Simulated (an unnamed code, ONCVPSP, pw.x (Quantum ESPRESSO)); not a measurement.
## From atom to crystal: ONCV potential for N

- Element: N
- Generator: ONCVPSP 4.0.1
- Type: optimised norm-conserving Vanderbilt (ONCV)
- Functional: PBE
- Relativity: scalar-relativistic
- Frozen core: [He]
- Valence charge: 5
- Reference configuration: 2s1 2p4
- Partial waves: 2s: rc 0.80 bohr, ncon 3, nbas 7, qcut 10 1/bohr, local; 2p: rc 1.85 bohr, ncon 4, nbas 8, qcut 8.1 1/bohr, 1 projector; d scattering state at 0.11 Ha: rc 1.40 bohr, ncon 5, nbas 8, qcut 7.9 1/bohr, 2 projectors, debl 2.7 Ha
- Local potential: the s channel
- Core correction: Teter function, fcfact 2, rcfact 1

Crystal test: diamond N in pw.x 7.5, no spin, 11³ k-points, Fermi–Dirac smearing 0.01 Ry, cutoffs 95/380 Ry. The reference is all-electron LAPW (unnamed code) with the same functional, mesh and smearing; V0 and B0 come from Birch–Murnaghan fits to the pressures at five volumes. Errors are pseudo minus all-electron; Δ is the rms difference of the E(V) curves that follow from these fits, minima aligned, over ±6 % about the mean V0. Mesh and smearing are coarse, so the numbers serve the comparison and aren't converged zero-temperature values; the lattice is a test structure that the element need not adopt. Spin polarisation is left out.

All-electron: a0 = 4.185 Å (V0 = 9.16 Å³/atom), B0 = 154.7 GPa.

How far does the potential miss the all-electron equation of state?

mean pressure error (GPa): +2.40; a0 (Å): 4.207; a0 error (%): +0.52; B0 error (%): -1.9; Δ (meV/atom): 4.8. The largest radius (1.85 bohr) exceeds half the bond length (1.72 bohr), so the spheres overlap, which is one possible source of error among others. This is a poor potential for the solid.

```
V (Å³/atom)  P all-electron (GPa)  P pseudo (GPa)
      8.751                  7.68           10.34
      8.982                  3.20            5.73
      9.212                 -0.81            1.58
      9.442                 -4.42           -2.14
      9.673                 -7.65           -5.49
```

At the middle volume, how do free energy and pressure move when the wave cutoff is lowered (ecutrho kept at four times it)?

```json
{"cutoff (Ry)": "43", "shift of F (meV/atom)": "+613.9", "shift of P (GPa)": "-31.93"}
{"cutoff (Ry)": "57", "shift of F (meV/atom)": "+129.8", "shift of P (GPa)": "-9.21"}
{"cutoff (Ry)": "76", "shift of F (meV/atom)": "+11.8", "shift of P (GPa)": "-1.38"}
```

The run at the middle volume (56 k-points, 7 iterations) took about 18 s on one core of a shared host (Intel(R) Xeon(R) Platinum 8259CL CPU @ 2.50GHz, 96 threads, 755 GiB, load 44).
